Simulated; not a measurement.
# SrIr3: from a trial structure to a relaxed crystal

Theory: DFT PBE, scalar-relativistic, plane waves, PAW. Cutoff 420 eV, Γ-centred k mesh, Gaussian smearing, no spin polarisation in the final step.

A relaxed cell is given with its space group left out.

```
Sr Ir
1.0
     5.29390    0.00000    0.00000
     0.00000    5.29390    0.00000
     0.00000    0.00000    5.29390
Sr Ir
2 6
Direct
  0.00000 0.00000 0.00000
  0.50000 0.50000 0.50000
  0.00000 0.50000 0.25000
  0.00000 0.50000 0.75000
  0.25000 0.00000 0.50000
  0.75000 0.00000 0.50000
  0.50000 0.75000 0.00000
  0.50000 0.25000 0.00000
```

Energies over the elements count from the elements' standard structures at the same level, with no empirical corrections.

**Question.** What space group does it have?

**Answer.** Pm-3n (No. 223). Conventional cell: a = 5.294 Å. Sr is coordinated by 12 Ir at 2.96 Å; Ir has 2 Ir at 2.65 Å, 4 Sr at 2.96 Å and 8 Ir at 3.24 Å.

**Question.** How far does it lie from the elements in energy?

**Answer.** 0.96 eV/atom.

**Question.** Is it a metal?

**Answer.** Yes, bands cross the Fermi level on the 8×8×8 mesh.

The final run used a 8×8×8 mesh on its 8-atom cell and 0.10 eV smearing. The k mesh leaves about 4 meV/atom of noise in metals. Spin–orbit coupling is left out. The cell came from a trial start, so SrIr3 may not exist in this structure.

Cost: 2 runs of about 2.4 core-minutes in all, on Arm Neoverse V1 (shared hosts).